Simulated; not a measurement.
An input:

```yaml
crystal:
  lattice:
    - [2.409833683, 0.0, 0.0]
    - [0.0, 2.409833683, 0.0]
    - [0.0, 0.0, 2.409833683]
  atoms:
    - { symbol: Co, position: [0.0, 0.0, 0.0] }
hamiltonian:
  xc: blyp
  pseudopotentials:
    kind: paw
    paw:
      Co: "pseudopotentials/Co.paw"
basis:
  ecutwfc: 420
  fft_grid_basis: typed
kpoints:
  mp_grid: { grid: [15, 15, 15], shift: [0, 0, 0] }
magnetization:
  spin_polarized: false
scf:
  occupations: { method: fermi_dirac, width: 0.1 }
  lower_state_search: "off"
output:
  stress: true
  write_density: true
  write_potential: true
  elf: true
  volumetric_format: npy
```

Terminal output

```
Engine: dft, aarch64-unknown-linux-gnu
Pseudopotentials: kind: paw
Pseudopotential: Co, paw, valence charge 17, recommended cutoff 420 eV (normal) 
Functional definition: BLYP
  parameter beta = 0.0042
  parameter a = 0.04918
  parameter b = 0.132
  parameter c = 0.2533
  parameter d = 0.349
  exchange = b88_x(beta = beta)
  correlation = lyp_c(a = a, b = b, c = c, d = d)
Crystal: 1 atoms, lattice volume = 13.995 Å³
Basis set: ecut = 420 eV, 257 PW (Γ), exchange–correlation on 36×36×36 points (8 copies of the dense FFT grid, shifted against one another)
Bands: 13, of which v1, the nominal top of the filled ones, is band 9 counted from 1 (8 counted from 0)
Symmetry: 48 space group operations
Space group: Pm-3m (ITA 221), of the structure as read, at distance tolerance 2.4e-5 Å
k-points: 120 of 3375
Non-local potential: Co, projectors of the file, l = 0: 3, l = 1: 2, l = 2: 3, l = 3: 1
PAW form: soft (Blöchl's): semilocal exchange-correlation on the pseudo side does not see the compensation charge
PAW frozen core: Co, regenerated for the run's functional, and the local potential with it (the file was generated under x = pbe(κ = 0.804, μ = 0.2195149727645171), c = pbe(β = 0.06672455060314922))
PAW one-centre angular grid: Co, 590 points (default); XC on 64 Gauss nodes
Initial density: superposition of atomic densities (neutral atoms: chi_scale 0, normalization atom), corrected by the library's trained network
Initial wavefunctions: pseudopotential atomic-orbital guess
Functional: x = b88, c = lyp
SCF iter   1: F=—  HF=-5133.365970 eV  |F-HF|=—  |Δ(HF+E_count)|=         —  Δρ=2.72e-2  dr2=7.13e-2  ethr=1.77e-3  ⟨swp⟩=5.5  Hψ=7991  notcnv=0
SCF iter   2: F=—  HF=-5133.359541 eV  |F-HF|=—  |Δ(HF+E_count)|=   6.43e-3  Δρ=1.64e-2  dr2=2.92e-2  ethr=4.20e-4  ⟨swp⟩=1.1  Hψ=2530  notcnv=0
SCF iter   3: F=—  HF=-5133.354985 eV  |F-HF|=—  |Δ(HF+E_count)|=   4.56e-3  Δρ=2.23e-3  dr2=4.63e-4  ethr=1.72e-4  ⟨swp⟩=1.1  Hψ=1574  notcnv=0
SCF iter   4: F=—  HF=-5133.354976 eV  |F-HF|=—  |Δ(HF+E_count)|=   8.46e-6  Δρ=4.96e-4  dr2=1.29e-5  ethr=2.72e-6  ⟨swp⟩=2.4  Hψ=2091  notcnv=0
SCF iter   5: F=—  HF=-5133.354977 eV  |F-HF|=—  |Δ(HF+E_count)|=   3.71e-7  Δρ=6.63e-5  dr2=4.09e-7  ethr=7.59e-8  ⟨swp⟩=2.5  Hψ=2124  notcnv=0
SCF iter   6: F=-5133.354977 eV  HF=-5133.354977 eV  |F-HF|=5.12e-9  |Δ(HF+E_count)|=   4.92e-8  Δρ=1.16e-5  dr2=1.14e-8  ethr=5.88e-10  ⟨swp⟩=8.3  Hψ=10198  notcnv=0
SCF 1 converged in 6 iterations: F = -5133.354977 eV  dr2 = 1.14e-8
SCF converged after 6 iterations
Free energy (F): -5133.354977 eV
Harris-Foulkes:  -5133.354977 eV  (|F-HF|=5.12e-9)
Internal energy: -5133.239818 eV  (E = F + TS)
E sigma→0 (E₀):  -5133.297397 eV
Entropy (-TS):   -0.115159 eV (-115.159 meV/atom)
Fermi energy:    13.861930 eV
--- Per-component energies (eV) ---
  E_band       = -315.248422
  E_kinetic    = 452.656483
  E_local      = -3286.109770  (includes V_loc(G=0)·N_el)
  E_nonlocal   = 456.563959
  E_hartree    = 1377.537013
  E_xc         = -155.801803
  E_vxc        = -200.178761  (∫ρ·V_xc dr)
  E_paw        = -1528.254421  (= ΣΔE_a)
  E_vpaw       = -493.246739  (= ΣTr[D̂ρ^β])
  E_aug_tail   = 0.000095  (compensation charges beyond the density's cutoff)
  E_ewald      = -2449.838463
  E_core_change = 0.007090  (= ΣΔE_core)
  E_smearing   = -0.115159  (= −TS)
  E_closure    = 0.000000  (closes the sum)
  Σ components = -5133.354977   (vs F -5133.354977, Δ=0.00e0)
--- Stress (GPa, compression-positive) ---
      -13.555135       0.000000       0.000000
        0.000000     -13.555135       0.000000
        0.000000       0.000000     -13.555135
  P = ⅓ Tr σ = -13.5551 GPa (-135.551 kbar)
--- Band table (eV; the first three rows and the last of 120) ---
  k-point 0: bands = ["-80.5606", "-43.8151", "-43.8151", "-43.8151", "6.6940", "10.9770", "10.9770", "14.2377", "14.2377", "14.2377", "32.1036", "32.1036", "32.1036"]
  k-point 1: bands = ["-80.5594", "-43.8259", "-43.8142", "-43.8142", "6.8175", "10.9946", "11.0345", "14.1881", "14.1881", "14.2417", "30.6090", "32.2700", "32.2700"]
  k-point 2: bands = ["-80.5559", "-43.8563", "-43.8117", "-43.8117", "7.1806", "11.0446", "11.2023", "14.0505", "14.0505", "14.2529", "28.0911", "32.7582", "32.7582"]
  k-point 119: bands = ["-80.4770", "-44.0059", "-44.0056", "-44.0056", "11.3144", "11.3545", "11.3545", "14.9679", "14.9679", "24.2555", "24.9590", "24.9590", "27.3436"]
```

The BLYP equation of state behind this took 1.1 s (wall time) on 2 threads (processor not recorded). The program was a development build.
